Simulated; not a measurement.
**EuSe: levels along high-symmetry lines**

```
CELL_PARAMETERS angstrom
0.00000 3.40730 3.40730
3.40730 0.00000 3.40730
3.40730 3.40730 0.00000
ATOMIC_POSITIONS crystal
Eu 0.00000 0.00000 0.00000
Se 0.25000 0.25000 0.25000
```

Atoms are numbered in the order listed.

The conventional cell has a = 6.815 Å, b = 6.815 Å, c = 6.815 Å, α = 90.00°, β = 90.00°, γ = 90.00°. Around Eu (atom 1) lie 4 Se at 2.95 Å. Se (atom 2) is surrounded by 4 Eu at 2.95 Å.

The cell was built from the zincblende type and relaxed in the same program, and has space group F-43m; it needn't be a known or the stable phase.

Where the f shell is localised, expect the real compound to differ from this run without U.

The magnetic state is the one reached from the start moments; no search over orders was made, so it needn't be the ground state.

No spin–orbit coupling, which matters for the heavy atoms here.

Theory: DFT, PBE, all-electron LAPW, scalar-relativistic.

Numerical set-up: a Γ-centred 11×11×11 k mesh, Fermi–Dirac smearing of 0.05 eV, basis error target 0.5 meV/atom, spin-polarised from start moments Eu1 7 μB, ending with a cell moment of 7.00 μB.

Points in fractions of the reciprocal vectors of this cell: Γ (0, 0, 0), X (-0.5, -0.5, 0), U (-0.375, -0.375, 0.25), K (-0.375, 0, 0.375), L (0, 0, 0.5), W (-0.5, -0.25, 0.25). The path joins them by straight lines in the order Γ–X–U–K–Γ–L–W–X; legs that retrace an earlier one aren't tabulated. Energies are in eV from the top of the valence band.

Is there a gap, and where are the band edges?

0.22 eV, indirect from W (-0.5, -0.25, 0.25) to Γ (so small a gap may close at points that the mesh and path miss).

List the levels between -5 and 3.5 eV at the symmetry points.


Γ spin-up: -3.20 (×3), -0.53, -0.09 (×3), -0.07 (×3), 0.39, 2.26 (×2)
Γ spin-down: -3.06 (×3), 0.22, 3.02 (×2)
X spin-up: -4.03, -2.73 (×2), -0.15, -0.11 (×3), -0.09, -0.04 (×2), 0.42, 1.92, 3.32 (×2), 3.33
X spin-down: -3.89, -2.60 (×2), 1.00, 2.34
U spin-up: -3.75, -3.08, -2.80, -0.15, -0.13, -0.12, -0.10, -0.08, -0.04, -0.03, 0.56, 2.04, 2.53
U spin-down: -3.60, -2.93, -2.67, 1.13, 2.49, 3.21
K spin-up: -3.75, -3.08, -2.80, -0.15, -0.13, -0.12, -0.10, -0.08, -0.04, -0.03, 0.56, 2.04, 2.53
K spin-down: -3.60, -2.93, -2.67, 1.13, 2.49, 3.21
L spin-up: -3.76, -2.99 (×2), -0.15, -0.13 (×3), -0.09, -0.06 (×2), 1.97, 2.51 (×2), 2.68
L spin-down: -3.58, -2.86 (×2), 2.44, 2.72, 3.10 (×2)
W spin-up: -3.53, -3.36, -2.74, -0.15, -0.12 (×2), -0.11, -0.07, -0.05, 0.00, 0.46, 1.81, 2.98, 3.47
W spin-down: -3.37, -3.23, -2.60, 1.06, 2.32

Kohn–Sham gaps of semilocal functionals usually fall short of measured ones.

Run time: the run behind this (2 atoms in its input) took 3.1 min (wall time) on one thread (processor not recorded). The program was a development build.
